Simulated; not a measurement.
An input:

```yaml
crystal:
  lattice:
    - [0.0, 1.910982324, 1.910982324]
    - [1.910982324, 0.0, 1.910982324]
    - [1.910982324, 1.910982324, 0.0]
  atoms:
    - { symbol: Mo, position: [0.0, 0.0, 0.0] }
hamiltonian:
  xc: r2scan
  pseudopotentials:
    kind: paw
    paw:
      Mo: "pseudopotentials/Mo.paw"
basis:
  ecutwfc: 500
  fft_grid_basis: typed
kpoints:
  mp_grid: { grid: [15, 15, 15], shift: [0, 0, 0] }
magnetization:
  spin_polarized: false
scf:
  occupations: { method: fermi_dirac, width: 0.1 }
  lower_state_search: "off"
output:
  stress: true
  write_density: true
  write_potential: true
  elf: true
  volumetric_format: npy
```

Output

```
Engine: dft, x86_64-unknown-linux-gnu
Pseudopotentials: kind: paw
Pseudopotential: Mo, paw, valence charge 14, recommended cutoff 500 eV (meta_gga) 
Functional definition: r2SCAN
  parameter k0 = 0.174
  parameter k1 = 0.065
  parameter a1 = 4.9479
  exchange = r2scan_x(k0 = k0, k1 = k1, a1 = a1)
  correlation = r2scan_c
Crystal: 1 atoms, lattice volume = 13.957 Å³
Basis set: ecut = 500 eV, 339 PW (Γ), exchange–correlation on 80×80×80 points (64 copies of the dense FFT grid, shifted against one another)
Bands: 11, of which v1, the nominal top of the filled ones, is band 7 counted from 1 (6 counted from 0)
Symmetry: 48 space group operations
Space group: Fm-3m (ITA 225), of the structure as read, at distance tolerance 2.4e-5 Å
k-points: 120 of 3375
Non-local potential: Mo, projectors of the file, l = 0: 3, l = 1: 2, l = 2: 2, l = 3: 1
PAW form: soft (Blöchl's): semilocal exchange-correlation on the pseudo side does not see the compensation charge
PAW frozen core: Mo, regenerated for the run's functional (the file was generated under x = pbe(κ = 0.804, μ = 0.2195149727645171), c = pbe(β = 0.06672455060314922))
PAW one-centre angular grid: Mo, 590 points (default); XC on 160 Gauss nodes
Initial density: superposition of atomic densities (neutral atoms: chi_scale 0, normalization atom), corrected by the library's trained network
Initial wavefunctions: pseudopotential atomic-orbital guess
Functional: x = r2scan, c = r2scan; τ floored in thin density (d = 2e-4 eV/Å³)
SCF iter   1: F=-4966.907622 eV  HF=-4966.902216 eV  |F-HF|=5.41e-3  |Δ(HF+E_count)|=         —  Δρ=8.49e-3  dr2=3.35e-3  dr2_τ=1.71e-2  ethr=1.77e-3  ⟨swp⟩=5.1  Hψ=8029  notcnv=0
SCF iter   2: F=-4966.908281 eV  HF=-4966.908131 eV  |F-HF|=1.50e-4  |Δ(HF+E_count)|=   5.91e-3  Δρ=4.11e-3  dr2=6.49e-4  dr2_τ=6.53e-5  ethr=2.39e-5  ⟨swp⟩=2.2  Hψ=2822  notcnv=0
SCF iter   3: F=-4966.908305 eV  HF=-4966.908319 eV  |F-HF|=1.34e-5  |Δ(HF+E_count)|=   1.88e-4  Δρ=7.37e-4  dr2=3.54e-5  dr2_τ=1.90e-5  ethr=4.64e-6  ⟨swp⟩=1.9  Hψ=1487  notcnv=0
SCF iter   4: F=-4966.908316 eV  HF=-4966.908316 eV  |F-HF|=2.69e-7  |Δ(HF+E_count)|=   2.88e-6  Δρ=7.51e-5  dr2=2.96e-7  dr2_τ=7.42e-8  ethr=2.53e-7  ⟨swp⟩=2.1  Hψ=2008  notcnv=0
iter 5 did not close the SCF: its close was put off for the readings that it lacked (scf_convergence_deferred on its scf_iter line)
SCF iter   5: F=-4966.908316 eV  HF=-4966.908316 eV  |F-HF|=3.04e-8  |Δ(HF+E_count)|=   3.10e-7  Δρ=2.13e-5  dr2=1.48e-8  dr2_τ=4.70e-9  ethr=2.12e-9  ⟨swp⟩=2.3  Hψ=2015  notcnv=0
SCF iter   6: F=-4966.908316 eV  HF=-4966.908316 eV  |F-HF|=2.03e-10  |Δ(HF+E_count)|=   3.44e-8  Δρ=2.73e-6  dr2=3.10e-10  dr2_τ=8.53e-11  ethr=1.06e-10  ⟨swp⟩=5.1  Hψ=6938  notcnv=0
SCF 1 converged in 6 iterations: F = -4966.908316 eV  dr2 = 3.10e-10
SCF converged after 6 iterations
Free energy (F): -4966.908316 eV
Harris-Foulkes:  -4966.908316 eV  (|F-HF|=2.03e-10)
Internal energy: -4966.872624 eV  (E = F + TS)
E sigma→0 (E₀):  -4966.890470 eV
Entropy (-TS):   -0.035692 eV (-35.692 meV/atom)
Fermi energy:    23.526915 eV
--- Per-component energies (eV) ---
  E_band       = -26.395687
  E_kinetic    = 446.609265
  E_local      = -702.877911  (includes V_loc(G=0)·N_el)
  E_nonlocal   = 144.205626
  E_hartree    = 236.733533
  E_xc         = -180.277964
  E_vxc        = -259.135800  (∫ρ·V_xc dr)
  E_paw        = -3218.197841  (= ΣΔE_a)
  E_vpaw       = -145.931555  (= ΣTr[D̂ρ^β])
  E_aug_tail   = 0.000003  (compensation charges beyond the density's cutoff)
  E_vtau       = 17.267869  (kinetic-family band-sum trace: ∫τ·v_τ [+ j·A + Jᵃ·Aᵃ] dr)
  E_ewald      = -1692.846131
  E_core_change = -0.221204  (= ΣΔE_core)
  E_smearing   = -0.035692  (= −TS)
  E_closure    = 0.000000  (closes the sum)
  Σ components = -4966.908316   (vs F -4966.908316, Δ=0.00e0)
--- Stress (GPa, compression-positive) ---
       41.334822       0.000000       0.000000
        0.000000      41.334822      -0.000000
       -0.000000      -0.000000      41.334822
  P = ⅓ Tr σ = 41.3348 GPa (413.348 kbar)
--- Band table (eV; the first three rows and the last of 120) ---
  k-point 0: bands = ["-39.1525", "-11.3079", "-11.3079", "-11.3079", "16.0692", "22.5222", "22.5222", "22.5222", "26.0315", "26.0315", "36.9632"]
  k-point 1: bands = ["-39.1347", "-11.4080", "-11.3199", "-11.3199", "16.2918", "22.3606", "22.6244", "22.6244", "25.9397", "25.9397", "37.4009"]
  k-point 2: bands = ["-39.0840", "-11.6864", "-11.3535", "-11.3535", "16.8995", "21.9967", "22.8720", "22.8720", "25.7619", "25.7619", "38.4980"]
  k-point 119: bands = ["-38.5871", "-12.7503", "-12.6546", "-12.0738", "19.2093", "20.8764", "21.6983", "25.1804", "29.1232", "36.1132", "36.3997"]
```

Command:

```sh
dft run input.yaml --threads 1 --pin off --max-ram 3584MiB --backend cpu --events-out ev --progress --plain --runs-dir out
```

On 1 thread of Intel(R) Xeon(R) Platinum 8259CL CPU @ 2.50GHz (Skylake/Cascade Lake) (shared host) this took about 6.7 s of wall time and 6.6 s of CPU time.
